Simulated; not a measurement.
The cell is a computed one, relaxed with DFT PBE, scalar-relativistic, plane waves, PAW, from a structure search; it needn't be the ground state.

```xyz
6
Lattice="4.8115 0.0000 0.0000 0.0000 4.8115 0.0000 0.0000 0.0000 4.8115" Properties=species:S:1:pos:R:3 pbc="T T T"
Ag    3.6086    3.6086    3.6086
Ag    1.2029    1.2029    3.6086
Ag    1.2029    3.6086    1.2029
Ag    3.6086    1.2029    1.2029
O     0.0000    0.0000    0.0000
O     2.4058    2.4058    2.4058
```

Kinematic powder pattern with Cu Kα radiation (1.5418 Å), neutral-atom form factors and the Lorentz–polarisation factor, no thermal motion; peaks from 8° to 90° over 1 % of the strongest.

Problem. List the peaks.

Solution. The strongest line lies at 32.22°.

```tsv
2θ (°)	d (Å)	I (%)
26.19	3.402	1.6
32.22	2.778	100
37.38	2.406	43
53.90	1.701	37
64.20	1.451	38
67.43	1.389	9.6
79.72	1.203	5.6
88.60	1.104	16
```

Time and hardware: one of the runs behind this, the PBE cell relaxation (6 atoms in its input), took 12 s on one thread of Intel Xeon 6975P-C (Granite Rapids), with a peak memory of 0.43 GiB. The host was shared, and the program was a development build.
